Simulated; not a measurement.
Runs of the program on TePd. Symmetry: Pm-3m, No. 221, cubic system. Conventional cell: a = 3.631 Å, b = 3.631 Å, c = 3.631 Å, α = 90.00°, β = 90.00°, γ = 90.00°. Around Pd (site symmetry m-3m) lie 8 Te at 3.14 Å. Te (site symmetry m-3m) is surrounded by 8 Pd at 3.14 Å. Measurements of this composition are mostly on another form, of space group No. 194.

```tsv
level	U	hubbard projectors	double counting	gap on the mesh (eV)	pressure (GPa)
LDA+U	Pd d U = 1 eV	ortho-atomic (the default)	fll (the default)	none	-16.6
LDA	-	-	-	none	-16.6
LDA+U	Pd d U = 3 eV	ortho-atomic (the default)	fll (the default)	none	-16.4
LDA+U	Pd d U = 6 eV	ortho-atomic (the default)	fll (the default)	none	(a)
LDA+U	Pd d U = 2 eV	ortho-atomic (the default)	fll (the default)	none	-16.5
```

Alike in all rows: task projected density of states; potentials or basis built-in PAW; no spin polarisation; cell as given; k mesh 7 × 7 × 7; cutoff (eV) 420; smearing fermi-dirac 0.05 eV.

Question: Fill in the values left out.

Answer: (a) -15.7.

Caveats: the PAW data sets come from PBE, with cores solved anew for the run's functional, which leaves a small shift of forces and pressure; the density of states is complete only up to the lowest level of the last band computed; U without spin polarisation on a metal has little footing (some runs); the U is typed as a test and isn't derived for this compound (some runs).

A k mesh can miss the band edges, and the runs leave out spin-orbit coupling on Pd, Te.

A gap of «none» marks a metal or a gap under the smearing width.

Run times: 5 timed runs behind this (inputs of 2 atoms) needed 2.6 to 4.1 s of wall time each (median 3.8 s), on 2 threads of Intel Xeon Platinum 8259CL (Skylake/Cascade Lake). Launch command: `dft run input.yaml --threads 2 --pin off --max-ram 5632MiB --backend cpu --events-out ev --progress --plain --runs-dir out`. The hosts were shared, so the times are rough. The program was a development build.
